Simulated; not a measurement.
Computed with DFT PBE, scalar-relativistic, plane waves, PAW. Settings: cutoff 420 eV, Γ-centred meshes spaced at most about 0.3 Å⁻¹, and about 0.25 Å⁻¹ or finer for metals (2π included), Gaussian smearing. No spin polarisation.

Temperature and zero-point effects are left out.

Compare these two cells of Sr4Yb, each relaxed at this level.

A.

```cif
data_structure
_symmetry_space_group_name_H-M 'P4/mcc'
_symmetry_Int_Tables_number 124
_cell_length_a 8.6512
_cell_length_b 8.6512
_cell_length_c 7.1040
_cell_angle_alpha 90.000
_cell_angle_beta 90.000
_cell_angle_gamma 90.000
_cell_volume 531.68
loop_
_atom_site_label
_atom_site_type_symbol
_atom_site_symmetry_multiplicity
_atom_site_Wyckoff_symbol
_atom_site_fract_x
_atom_site_fract_y
_atom_site_fract_z
_atom_site_occupancy
Sr1 Sr 8 m 0.35290 0.17652 0.50000 1
Yb1 Yb 2 a 0.00000 0.00000 0.75000 1
```

B.

```cif
data_structure
_symmetry_space_group_name_H-M 'P-4'
_symmetry_Int_Tables_number 81
_cell_length_a 8.0865
_cell_length_b 8.0865
_cell_length_c 4.0104
_cell_angle_alpha 90.000
_cell_angle_beta 90.000
_cell_angle_gamma 90.000
_cell_volume 262.25
loop_
_atom_site_label
_atom_site_type_symbol
_atom_site_symmetry_multiplicity
_atom_site_Wyckoff_symbol
_atom_site_fract_x
_atom_site_fract_y
_atom_site_fract_z
_atom_site_occupancy
Sr1 Sr 4 h 0.62995 0.20641 0.19029 1
Yb1 Yb 1 b 0.00000 0.00000 0.50000 1
```

**Question.** Which would you expect to be lower, and how large is the difference?

**Answer.** A is lower, by 122 meV/atom. A has space group P4/mcc (No. 124), 53.2 Å³/atom and no gap on its mesh; B has space group P-4 (No. 81), 52.4 Å³/atom and no gap. Counting all near atoms (those within 1.25 times the shortest distance at each site; a plus sign parts nearer from farther groups), A has Sr 11, Yb 10 and B has Sr 9, Yb 4+6. Even the lower one lies +0.11 eV/atom against the reference forms of the elements (uncorrected), so neither is stable at this level. In A, around Sr lie 2 Yb at 3.85 Å, 7 Sr at 3.98–4.37 Å and 4 Sr at 4.68–4.83 Å; around Yb lie 2 Yb at 3.55 Å and 8 Sr at 3.85 Å. In B, Sr is surrounded by 1 Yb at 3.64 Å, 5 Sr at 3.94–4.01 Å, 1 Yb at 4.41 Å and 2 Sr at 4.43 Å; Yb has 4 Sr at 3.64 Å, 2 Yb at 4.01 Å and 4 Sr at 4.41 Å. Both come from invented guesses.

The 4f shell of Yb is treated without a Hubbard U. Cells relaxed within their symmetry can be saddle points.
